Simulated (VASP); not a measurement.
A run of VASP 6.6.1:

File INCAR:

```
SYSTEM = CSO
AGGAC = 0.0
ALGO = Normal
EDIFF = 1E-6
EDIFFG = -0.01
ENCUT = 600
GGA = MK
IBRION = 2
ISIF = 3
ISMEAR = 0
KPAR = 2
LASPH = .TRUE.
LCHARG = .FALSE.
LREAL = .FALSE.
LUSE_VDW = .TRUE.
LWAVE = .FALSE.
NELM = 80
NSW = 90
PARAM1 = 0.1234
PARAM2 = 0.711357
PREC = Accurate
PSTRESS = 200.0
SIGMA = 0.03
ZAB_VDW = -1.8867
```

File KPOINTS:

```
k-points
0
G
  8 8 8
  0 0 0
```

File POSCAR:

```
CSO
1.0
    2.3235000000     -2.6245000000      0.0000000000
    2.3235000000      2.6245000000      0.0000000000
   -0.6172908800      0.0000000000      3.4654511900
C O S
1 1 1
Direct
    0.7020000000      0.7020000000      0.2880000000
    0.9230000000      0.9230000000      0.1200000000
    0.4670000000      0.4670000000      0.5480000000
```

Potentials or basis: VASP PAW PBE potentials, release 64 (C, O, S).

Command:

```bash
$ cat potpaw_PBE.64/C/POTCAR potpaw_PBE.64/O/POTCAR potpaw_PBE.64/S/POTCAR > POTCAR
$ mpirun -np 2 vasp_std > vasp.out
```

Hardware: 2 MPI ranks on Intel(R) Xeon(R) Platinum 8488C (Sapphire Rapids), with other jobs on the host.

Q: How long does it take, and how much memory?

A: Wall time 26 min on 2 MPI ranks on Intel(R) Xeon(R) Platinum 8488C (Sapphire Rapids) (shared host), peak memory 0.4 GiB a rank. Counts: scf iterations 426, k points 150, ion steps 70.
